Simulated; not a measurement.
Theory: DFT PBE, scalar-relativistic, plane waves, PAW. Cutoff 420 eV, Γ-centred meshes of about 0.25 Å⁻¹ or finer for metals and 0.3 Å⁻¹ for insulators (2π included), Gaussian smearing. No spin polarisation.

Temperature and zero-point effects are left out.

Compare these two cells of Be₃ZnTe₄, each relaxed at this level.

A. Space group Pmn2_1 (No. 31), orthorhombic, a = 8.165 Å, b = 7.062 Å, c = 6.729 Å. Be on a site of symmetry 1 is surrounded by 4 Te at 2.45–2.48 Å; Be on a site of symmetry m has 4 Te at 2.44–2.47 Å; Zn has 4 Te at 2.65 Å; Te on a site of symmetry 1 has 3 Be at 2.44–2.47 Å and 1 Zn at 2.65 Å; around Te on a site of symmetry m lie 3 Be at 2.46–2.48 Å and 1 Zn at 2.65 Å; 1 more site not described.

B. Space group I-42m (No. 121), tetragonal, a = 5.797 Å, c = 11.555 Å. Be on a site of symmetry -4 is surrounded by 4 Te at 2.47 Å; Be on a site of symmetry -42m has 4 Te at 2.45 Å; Zn has 4 Te at 2.64 Å; around Te lie 3 Be at 2.45–2.47 Å and 1 Zn at 2.64 Å.

Question: Which form is favoured at zero pressure, and by what margin per atom?

Answer: They are level within the accuracy (2 meV/atom apart, with B the lower in these runs). A has Be and Zn ordered on wurtzite sites, space group Pmn2_1 (No. 31), 24.2 Å³/atom and a gap of 1.81 eV on its mesh; B has Be and Zn ordered on zinc blende sites, space group I-42m (No. 121), 24.3 Å³/atom and a gap of 2.02 eV. Both come from trial cells of a structure search.

Spin–orbit coupling, which can matter for Te, is left out. Kohn–Sham gaps at this level usually fall short of measured ones. The missing spin–orbit coupling can work the other way here. With atoms moved at random, A and B came back.

Wall times, where recorded: PBE cell relaxation (2 runs, 8 to 16 atoms), 1.9 to 3.5 min each on one thread; PBE phonon run, 13 min on 3 threads. They ran on Intel Xeon 6975P-C (Granite Rapids). Launch command of the longest: `dft run input.yaml --threads 3 --pin off --max-ram 7680MiB --backend cpu --events-out ev --progress --plain --runs-dir out`. The times give a sense of scale, and aren't a controlled comparison. The hosts were shared, and the program was a development build.
